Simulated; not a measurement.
A trial structure of MgSe was built thus: ordered vacancies on the anion sites of rutile (Cmmm, No. 65) (occupants of the shared sites, in ratio, Se: 2, vacant: 2). Its size is a rough estimate.

```yaml
crystal:
  lattice:
    - [4.56059, -4.56059, 0.00000]
    - [4.56059, 4.56059, 0.00000]
    - [0.00000, 0.00000, 4.19227]
  atoms:
    - { symbol: Mg, position: [0.00000, 0.00000, 0.00000] }
    - { symbol: Mg, position: [0.50000, 0.50000, 0.50000] }
    - { symbol: Se, position: [0.69500, 0.30500, 0.00000] }
    - { symbol: Se, position: [0.30500, 0.69500, 0.00000] }
```

The calculation used DFT PBE, scalar-relativistic, plane waves, PAW. Cutoff 420 eV, Gaussian smearing, Γ-centred meshes. Cell and atoms relax first on a coarse mesh and then on a converged one. In between, the cell is made exact in the group found at 0.06 Å. The steps can't lower the symmetry of their start. No spin polarisation.

A guess keeps its type if space group and coordination stay and the shape of the cell changes little (axis ratios within about 15 %, angles within 6°); the volume may change.

Question: Will the relaxed cell still be of the starting type?

Answer: It doesn't keep its type. The symmetry stays Cmmm (No. 65). The volume per atom grows by 7.4 %, from 43.6 to 46.8 Å³. The shortest distance goes from 2.75 Å (Mg–Se) to 2.39 Å (Mg–Se). Counting neighbours within 15 % of an atom's shortest distance, the start has Mg 2/4, Se 3 and the end Mg 2/4, Se 3. In detail, at the end Mg on its first site is surrounded by 2 Se at 2.39 Å; around Mg on its second site lie 4 Se at 2.62 Å; Se is surrounded by 1 Mg at 2.39 Å and 2 Mg at 2.62 Å.

Space group Cmmm (No. 65). a = 8.125 Å, b = 11.438 Å, c = 4.033 Å, α = 90.00°, β = 90.00°, γ = 90.00°
```json
{"atom": "Mg", "site": "2a", "symmetry": "mmm", "x": "0.0000", "y": "0.0000", "z": "0.0000"}
{"atom": "Mg", "site": "2c", "symmetry": "mmm", "x": "0.5000", "y": "0.0000", "z": "0.5000"}
{"atom": "Se", "site": "4g", "symmetry": "2mm", "x": "0.7060", "y": "0.0000", "z": "0.0000"}
```

The last run used a 4×4×8 mesh (in the run's order of axes) for its 4-atom cell and Gaussian smearing of 0.02 eV. Weakly bound directions are ill-defined at this level, which has no dispersion term. A structure relaxed within its symmetry needn't be a true minimum. Another cell of MgSe relaxed alike, in P4/nmm, lies 0.48 eV/atom lower, so this cell isn't the stable form at this level.

In counts of neighbours, a slash parts the counts of unlike sites.

Wall-clock times with 4 atoms in the input, where recorded: PBE single point, 6.4 s; PBE cell relaxation (4 runs), 14 s to 1.9 min each. They ran on one thread of Intel Xeon at 2.7 GHz. Launch command: `dft run input.yaml --threads 1 --pin off --max-ram 2560MiB --backend cpu --events-out ev --progress --plain --runs-dir out`. The times give a sense of scale, and aren't a controlled comparison. The hosts were shared, so the times are rough. The program was a development build.
